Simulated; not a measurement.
# W started on a Na site in rocksalt NaF, 64 atoms, charge +2

All numbers come from an electronic-structure code (PAW, plane waves, no spin–orbit coupling) at the single k point (¼, ¼, ¼) without its symmetry partners. The atoms were relaxed with PBEsol in a fixed cell; other functionals are single points on those atoms unless said otherwise. The valence top and gap of the host come from its small cell on a dense mesh, with the band extrema sought between the mesh points, lined up by the mean potential, PBEsol gap 6.20 eV, HSE06 gap 8.50 eV. The charge correction uses an assumed dielectric constant of 5.1.

Cell: a = 9.260 Å, b = 9.260 Å, c = 9.260 Å, α = 90.00°, β = 90.00°, γ = 90.00°.

Nearest atoms after relaxation, from the placed atom (for vacancies from the middle of the vacant sites): F at 2.07 Å, F at 2.07 Å, F at 2.07 Å, F at 2.07 Å, F at 2.07 Å, F at 2.07 Å, Na at 3.36 Å, Na at 3.37 Å.

Chemical potentials μ are those of reference phases of the elements at zero temperature by the same functional (the usual solids, diamond for C, grey Sn, and the molecules H2, N2, O2, F2, Cl2, Br2 and S8).

```
functional  E(defect) − E(host) − Σ nμ + q·E_VBM (eV)  monopole (eV)  alignment (eV)  formation energy at E_F = VBM (eV)  moment (μB)             wall time, shared host
    PBEsol                                      -2.40           1.73            0.44                               -0.23          1.0  15 s on NVIDIA GB200 (relaxation)
```

Problem. Estimate the formation energy and moment that HSE06 gives on these atoms.

Solution. -3.74 eV at E_F = VBM (-5.94 eV before the monopole term 1.73 eV and the alignment 0.47 eV), moment 1.0 μB.

Problem. How does the monopole term follow by hand for this cubic cell?

Solution. q²·α·e²/(4πε₀)/(2εL) with the Madelung constant α = 2.837 and e²/4πε₀ = 14.40 eV·Å: 4 × 2.837 × 14.40 / (2 × 5.1 × 9.260) = 1.73 eV.

HSE06 one-electron levels near the gap (the ten most localised at most), from the host's valence top, not corrected for the charge's images:

| level (eV) | spin | filling | atoms sharing it | element of the atom with most weight |
| --- | --- | --- | --- | --- |
| 4.68 | up | 1.00 | 2.0 | W |
| 4.68 | up | 1.00 | 2.0 | W |
| 5.01 | down | 1.00 | 2.0 | W |
| 7.82 | up | 0.00 | 2.0 | W |
| 8.25 | down | 0.00 | 2.0 | W |
| 8.25 | down | 0.00 | 2.0 | W |

All elements are taken at their own reference at once; growth conditions shift these energies, within the limits that competing phases set.

One k point and a cell of this size can leave errors of several tenths of an eV in such numbers.
